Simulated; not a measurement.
input.yaml

```yaml
crystal:
  lattice:
    - [5.1021510852, 0.0, 0.0]
    - [0.0, 5.1021510852, 0.0]
    - [0.0, 0.0, 5.1021510852]
  atoms:
    - { symbol: Al, position: [0.0, 0.0, 0.0] }
    - { symbol: Al, position: [0.5, 0.5, 0.5] }
    - { symbol: Al, position: [0.25, 0.0, 0.5] }
    - { symbol: Al, position: [0.75, 0.0, 0.5] }
    - { symbol: Al, position: [0.5, 0.25, 0.0] }
    - { symbol: Al, position: [0.5, 0.75, 0.0] }
    - { symbol: Al, position: [0.0, 0.5, 0.25] }
    - { symbol: Al, position: [0.0, 0.5, 0.75] }
hamiltonian:
  xc: lda
  pseudopotentials:
    kind: paw
    paw:
      Al: "pseudopotentials/Al.paw"
basis:
  ecutwfc: 420
  fft_grid_basis: typed
kpoints:
  mp_grid: { grid: [5, 5, 5], shift: [0, 0, 0] }
magnetization:
  spin_polarized: false
scf:
  occupations: { method: fermi_dirac, width: 0.1 }
relax:
  max_steps: 60
  f_tol: 0.01
  cell: {}
```

Terminal output

```
Warning: the record states the generating functional pbe (its physics header spells it `PBE`), which answers neither for hamiltonian.xc's functional nor for the lda family's — results may be inconsistent (PPs are generated against a specific XC)
Engine: dft, x86_64-unknown-linux-gnu
Pseudopotentials: kind: paw
Pseudopotential: Al, paw, valence charge 3, recommended cutoff 420 eV (normal) 
Functional definition: SPW92
  exchange = slater_x
  correlation = pw_c
Crystal: 8 atoms, lattice volume = 132.819 Å³
Basis set: ecut = 420 eV, 2553 PW (Γ)
Bands: 20, of which v1, the nominal top of the filled ones, is band 12 counted from 1 (11 counted from 0)
Symmetry: 48 space group operations
Space group: Pm-3n (ITA 223), of the structure as read, at distance tolerance 5.1e-5 Å
k-points: 10 of 125
Non-local potential: Al, projectors of the file, l = 0: 2, l = 1: 2, l = 2: 1
PAW form: soft (Blöchl's): semilocal exchange-correlation on the pseudo side does not see the compensation charge
PAW frozen core: Al, regenerated for the run's functional, and the local potential with it (the file was generated under x = pbe(κ = 0.804, μ = 0.2195149727645171), c = pbe(β = 0.06672455060314922))
PAW one-centre angular grid: Al, 110 points (default); XC on 64 Gauss nodes
Initial density: superposition of atomic densities (neutral atoms: chi_scale 0, normalization atom), corrected by the library's trained network
Initial wavefunctions: pseudopotential atomic-orbital guess
Functional: x = slater, c = lda
SCF iter   1: F=—  HF=-4102.342955 eV  |F-HF|=—  |Δ(HF+E_count)|=         —  Δρ=3.14e-3  dr2=1.35e-2  ethr=1.77e-3  ⟨swp⟩=6.3  Hψ=1142  notcnv=0
SCF iter   2: F=—  HF=-4102.339158 eV  |F-HF|=—  |Δ(HF+E_count)|=   3.80e-3  Δρ=1.87e-3  dr2=4.94e-3  ethr=5.62e-5  ⟨swp⟩=1.0  Hψ=280  notcnv=0
SCF iter   3: F=—  HF=-4102.337224 eV  |F-HF|=—  |Δ(HF+E_count)|=   1.93e-3  Δρ=1.99e-4  dr2=5.93e-5  ethr=2.06e-5  ⟨swp⟩=2.0  Hψ=316  notcnv=0
SCF iter   4: F=—  HF=-4102.337189 eV  |F-HF|=—  |Δ(HF+E_count)|=   3.46e-5  Δρ=2.66e-5  dr2=5.95e-7  ethr=2.47e-7  ⟨swp⟩=1.5  Hψ=259  notcnv=0
iter 5 did not close the SCF: its close was put off for the readings that it lacked (scf_convergence_deferred on its scf_iter line)
SCF iter   5: F=-4102.337189 eV  HF=-4102.337189 eV  |F-HF|=2.26e-9  |Δ(HF+E_count)|=   2.07e-7  Δρ=2.30e-6  dr2=5.49e-9  ethr=2.48e-9  ⟨swp⟩=2.1  Hψ=317  notcnv=0
SCF iter   6: F=-4102.337189 eV  HF=-4102.337189 eV  |F-HF|=1.73e-11  |Δ(HF+E_count)|=   1.84e-9  Δρ=1.50e-7  dr2=3.34e-11  ethr=2.29e-11  ⟨swp⟩=1.1  Hψ=570  notcnv=0
SCF 1 converged in 6 iterations: F = -4102.337189 eV  dr2 = 3.34e-11
relax step   1: F+E_penalty+E_count = -4102.33718878 eV  Δ(F+E_penalty+E_count) = +0.000e0 eV  max|allowed force component| = 3.932e-17 eV/Å  Δτ_max = 0.0000 Å  P = -1.710 GPa  Ω = 132.819 Å³  (6 SCF iters, dr2 threshold 1.00e-7 eV, accepted)
...
SCF iter   2: F=—  HF=-4102.353646 eV  |F-HF|=—  |Δ(HF+E_count)|=   1.39e-7  Δρ=1.05e-5  dr2=5.44e-8  ethr=5.91e-10  ⟨swp⟩=1.0  Hψ=200  notcnv=0
SCF iter   3: F=—  HF=-4102.353646 eV  |F-HF|=—  |Δ(HF+E_count)|=   4.12e-8  Δρ=1.13e-6  dr2=3.36e-10  ethr=2.27e-10  ⟨swp⟩=1.0  Hψ=200  notcnv=0
SCF iter   4: F=-4102.353646 eV  HF=-4102.353646 eV  |F-HF|=9.09e-13  |Δ(HF+E_count)|=  6.49e-10  Δρ=4.32e-8  dr2=1.76e-12  ethr=1.00e-12  ⟨swp⟩=4.0  Hψ=598  notcnv=0
SCF 4 converged in 4 iterations: F = -4102.353646 eV  dr2 = 1.76e-12
relax step   4: F+E_penalty+E_count = -4102.35364560 eV  Δ(F+E_penalty+E_count) = +9.848e-4 eV  max|allowed force component| = 1.915e-17 eV/Å  Δτ_max = 0.0000 Å  P = -0.027 GPa  Ω = 129.827 Å³  stress off target by 2.70e-2 GPa  SCF on the basis re-selected at this cell (its energy is not comparable with the rows above)  (4 SCF iters)
basis re-selected at this cell: Δ(F+E_penalty+E_count) = +9.848e-4 eV, ΔP = -0.014 GPa vs the last step (what re-selecting the basis moved, of the pressure what is left beyond the Pulay correction that the steps carried, after the strain that the cell walked since its last selection, with what the two solves' SCF thresholds leave and, on support functions, any second-order correction that the steps lacked; it is no measure of the basis error at this ecutwfc). This SCF's stress stands 2.70e-2 GPa from its target on what of the cell is left free (relax.cell.stress_tol is 5.00e-2 GPa) and its largest allowed force component is 1.92e-17 eV/Å (relax.f_tol is 1.00e-2 eV/Å): within both
SCF converged after 4 iterations
Free energy (F): -4102.353646 eV
Harris-Foulkes:  -4102.353646 eV  (|F-HF|=9.09e-13)
Internal energy: -4102.209364 eV  (E = F + TS)
E sigma→0 (E₀):  -4102.281505 eV
Entropy (-TS):   -0.144281 eV (-18.035 meV/atom)
Fermi energy:    8.034978 eV
--- Per-component energies (eV) ---
  E_band       = 82.969451
  E_kinetic    = 185.793854
  E_local      = 73.740608  (includes V_loc(G=0)·N_el)
  E_nonlocal   = 88.807010
  E_hartree    = 1.333957
  E_xc         = -315.843254
  E_vxc        = -235.770534  (∫ρ·V_xc dr)
  E_paw        = -3546.446569  (= ΣΔE_a)
  E_vpaw       = -32.269366  (= ΣTr[D̂ρ^β])
  E_aug_tail   = -0.000032  (compensation charges beyond the density's cutoff)
  E_ewald      = -590.040670
  E_core_change = 0.445732  (= ΣΔE_core)
  E_smearing   = -0.144281  (= −TS)
  E_closure    = 0.000000  (closes the sum)
  Σ components = -4102.353646   (vs F -4102.353646, Δ=0.00e0)
--- Forces (eV/Å), atoms counted from 1 ---
  atom   1  Al     0.00000000     0.00000000    -0.00000000
  atom   2  Al     0.00000000     0.00000000    -0.00000000
  atom   3  Al    -0.00000000    -0.00000000     0.00000000
  atom   4  Al     0.00000000     0.00000000    -0.00000000
  atom   5  Al     0.00000000    -0.00000000    -0.00000000
  atom   6  Al     0.00000000    -0.00000000     0.00000000
  atom   7  Al    -0.00000000    -0.00000000     0.00000000
  atom   8  Al     0.00000000     0.00000000     0.00000000
  max |Σ_I F_I| component: 2.08e-17 eV/Å
--- Stress (GPa, compression-positive) ---
       -0.027028       0.000000       0.000000
        0.000000      -0.027028       0.000000
        0.000000       0.000000      -0.027028
  P = ⅓ Tr σ = -0.0270 GPa (-0.270 kbar)
--- Relaxed structure (3 steps of the walk, 3 accepted, 1 SCFs on fresh bases) ---
  F+E_penalty+E_count = -4102.35364560 eV   max|allowed force component| = 1.915e-17 eV/Å   (the final SCF, on the basis selected at the relaxed cell)
  cell:  # Å, volume = 129.8270 Å³
    - [5.063549365172208, -1.2839532962581574e-34, 4.49383653690355e-34]
    - [-1.2839532962581574e-34, 5.063549365172208, 6.419766481290786e-35]
    - [4.49383653690355e-34, 6.419766481290786e-35, 5.063549365172208]
  atoms:
    - { symbol: Al, position: [5.254164381708369e-35, 1.65347668387415e-34, -6.084804026711843e-35] }
    - { symbol: Al, position: [0.5, 0.5, 0.5] }
    - { symbol: Al, position: [0.25, 7.176554506868036e-35, 0.5] }
    - { symbol: Al, position: [0.7499999999999999, 4.146378624381619e-34, 0.5] }
    - { symbol: Al, position: [0.5, 0.25, 8.778239088616599e-35] }
    - { symbol: Al, position: [0.5, 0.7499999999999999, 1.223841843821687e-34] }
    - { symbol: Al, position: [-2.5572888005639513e-34, 0.5, 0.25] }
    - { symbol: Al, position: [-3.0291314391458066e-34, 0.5, 0.7499999999999999] }
```

Cost: the run behind this (8 atoms in its input) took 5.2 s of wall time on 2 threads (processor not recorded). The program was a development build.
